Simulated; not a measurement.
AlGaAs2 as one 4-atom ordering (R3m) on the zincblende lattice, relaxed with r2SCAN, was run in a PAW code under altered settings. All numbers are computed, without spin polarisation but where a row says otherwise.

```
Al Ga As
1.0
     2.00669    1.15856    6.54570
    -2.00669    1.15856    6.54570
     0.00000   -2.31713    6.54570
Al Ga As
1 1 2
Cartesian
  2.0067 1.1586 6.5521
  0.0000 0.0000 9.8152
  0.0000 0.0000 7.3586
  0.0000 0.0000 17.1847
```

The base run's other keys:
```yaml
kpoints:
  mp_grid: { grid: [4, 4, 4] }
hamiltonian:
  xc: hse06
scf:
  occupations: { method: fixed }
  n_extra_bands: 5
```

It takes 19 iterations with 1779 plane waves at 420 eV and 13 k points, and leaves a mean stress of +0.53 GPa. The gap over this mesh is 1.742 eV. It ran on 4 threads of Arm Neoverse N1 (shared host).

Outcomes, with energy and stress as changes against the base:
```tsv
setting	outcome	ΔF (meV/atom)	Δ mean stress (GPa)	gap on the mesh (eV)	iterations	wall time
PBE hybrid, exx coeff 1.0, omega 0.2078 1/Å	converged	–	-4.4	4.201	29	67 s
PBE hybrid, exx coeff 0.5, omega 0.2078 1/Å	converged	–	-1.7	2.700	22	56 s
basis.ecutwfc: 500	converged	-1.3	0.0	1.742	19	60 s
```
A dash marks a value that wasn't obtained or can't be compared. Stress is positive in compression. The base took 49 s.

- PBE hybrid, exx coeff 1.0, omega 0.2078 1/Å. That is 100 % exact exchange, screened with ω = 0.2078 1/Å, against HSE06's 25 % screened at 0.208 1/Å. The mean stress moves by -4.4 GPa and the gap on the mesh by +2.460 eV (to 4.201). Totals of different functionals aren't comparable.
- PBE hybrid, exx coeff 0.5, omega 0.2078 1/Å. That is 50 % exact exchange, screened with ω = 0.2078 1/Å, against HSE06's 25 % screened at 0.208 1/Å. The mean stress moves by -1.7 GPa and the gap on the mesh by +0.958 eV (to 2.700). Totals of different functionals aren't comparable.
- basis.ecutwfc: 500. 2345 plane waves in place of 1779. The free energy moves by -1.3 meV an atom, the mean stress by 0.0 GPa and the gap on the mesh by 0.000 eV (to 1.742). The base cutoff was converged to that degree.

The runs are scalar-relativistic, without spin-orbit coupling.

The stress of a hybrid is loosely converged in these runs.
